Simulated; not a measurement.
Here is an unrelaxed guess for Ti3WN4.

```
Ti W N
1.0
     4.66102    0.00000    0.00000
     0.00000    4.66102    0.00000
     0.00000    0.00000    4.66102
Ti W N
3 1 4
Direct
  0.50000 0.00000 0.50000
  0.50000 0.50000 0.00000
  0.00000 0.50000 0.50000
  0.00000 0.00000 0.00000
  0.00000 0.50000 0.00000
  0.50000 0.50000 0.50000
  0.00000 0.00000 0.50000
  0.50000 0.00000 0.00000
```

All numbers below come from an electronic-structure code, DFT PBE, scalar-relativistic, plane waves, PAW. Plane waves to 420 eV, a k mesh through Γ of 4×4×4 on the computed 8-atom cell and Gaussian smearing (0.10 eV); collinear spin from starting moments 1.0 1.0 1.0 0.0 0.0 0.0 0.0 0.0 μB.

Energies over the elements count from the elements' standard structures at the same level (N₂ as a molecule), with no fitted energy shifts.

Task: Estimate its pressure, forces and energy as it stands.

Result: The pressure is -43.9 GPa (it wants to contract), the largest force is 0.00 eV/Å (symmetry fixes the atoms), and the energy is −0.73 eV/atom against the elements. The shortest distance is 2.33 Å.

Task: How much does it gain on relaxing, and where does it end?

Result: Relaxing gains about 0.53 eV/atom (the start's value is from the coarse mesh, so the gain is rough) in 11 ionic steps and ends at −1.26 eV/atom on the finer mesh. The symmetry stays Pm-3m (No. 221). The volume per atom shrinks by 23.2 %, from 12.7 to 9.7 Å³. The shortest distance goes from 2.33 Å (Ti–N and W–N) to 2.13 Å (Ti–N and W–N). Conventional cell: a = 4.269 Å. Ti has 6 N at 2.13 Å, 4 W at 3.02 Å and 8 Ti at 3.02 Å; around W lie 6 N at 2.13 Å and 12 Ti at 3.02 Å; N on a site of symmetry 4/mmm has 2 W at 2.13 Å and 4 Ti at 2.13 Å; 1 more site not described.

The last run used a 10×10×10 mesh for its 8-atom cell and Gaussian smearing of 0.10 eV. These runs have no spin–orbit coupling, which can matter for W. The relaxation can't lower the symmetry of the start. Symmetry constrained the relaxation, so the result can be a saddle point.

Wall time of the runs with 8 atoms in the input, where recorded: PBE single point, 6.4 s; PBE cell relaxation (2 runs), 19 to 41 s each. They ran on one thread of Intel Xeon 6975P-C (Granite Rapids). Launch command: `dft run input.yaml --threads 1 --pin off --max-ram 2560MiB --backend cpu --events-out ev --progress --plain --runs-dir out`. Each time covers all that its run computed. The hosts were shared, and the program was a development build.
